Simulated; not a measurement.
Level of theory: DFT PBE, scalar-relativistic, plane waves, PAW. Settings: cutoff 420 eV, Γ-centred meshes spaced at most about 0.3 Å⁻¹, and about 0.25 Å⁻¹ or finer for metals (2π included), Gaussian smearing. No spin polarisation.

Temperature and zero-point effects are left out.

Problem. Which of these relaxed structures of SnW₆ is the lowest in energy?
A.

```
CELL_PARAMETERS angstrom
-5.00818 5.00818 2.47056
5.00818 -5.00818 2.47056
5.00818 5.00818 -2.47056
ATOMIC_POSITIONS crystal
Sn 0.25000 0.25000 0.00000
Sn 0.75000 0.75000 0.00000
W 0.89645 0.60355 0.50000
W 0.10355 0.39645 0.50000
W 0.39645 0.89645 0.29290
W 0.60355 0.10355 0.70710
W 0.22875 0.09962 0.32837
W 0.40038 0.27125 0.67163
W 0.59962 0.72875 0.32837
W 0.77125 0.90038 0.67163
W 0.72875 0.40038 0.12913
W 0.90038 0.22875 0.12913
W 0.09962 0.77125 0.87087
W 0.27125 0.59962 0.87087
```

B.

```
CELL_PARAMETERS angstrom
6.01127 3.47061 0.93790
-6.01127 3.47061 0.93790
0.00000 -6.94122 0.93790
ATOMIC_POSITIONS crystal
Sn 0.00000 0.00000 0.00000
W 0.28791 0.58010 0.14315
W 0.71210 0.41990 0.85685
W 0.58010 0.14315 0.28791
W 0.41990 0.85685 0.71210
W 0.14315 0.28791 0.58010
W 0.85685 0.71210 0.41990
```

C.

```
CELL_PARAMETERS angstrom
3.19211 0.00000 0.00000
0.00000 3.19211 0.00000
0.00000 0.00000 24.09053
ATOMIC_POSITIONS crystal
Sn 0.00000 0.50000 0.94089
Sn 0.50000 0.00000 0.05911
W 0.00000 0.50000 0.14160
W 0.50000 0.00000 0.20278
W 0.50000 0.00000 0.33486
W 0.00000 0.50000 0.40105
W 0.00000 0.50000 0.53290
W 0.50000 0.00000 0.46710
W 0.00000 0.50000 0.66514
W 0.50000 0.00000 0.59895
W 0.50000 0.00000 0.85840
W 0.00000 0.50000 0.79722
W 0.50000 0.00000 0.73017
W 0.00000 0.50000 0.26983
```

Solution. C. The next of these, B, lies 185 meV/atom higher. Forms: C P4/nmm; B R-3; A I4/mcm. Counting all near atoms (those within 1.25 times the shortest distance at each site; a plus sign parts nearer from farther groups; a slash parts the counts of unlike sites): C has Sn 13, W 4+9/8+5/8+6; B has Sn 8+6, W 8+6; A has Sn 2+8, W 6/2+11. All come from invented guesses. Even the lowest of the cells shown lies +0.12 eV/atom against the elements.

These runs have no spin–orbit coupling, which can matter for W. Cells relaxed within their symmetry can be saddle points. Some structure types and database cells were kept out of the candidates from the start, so a known form may be missing.
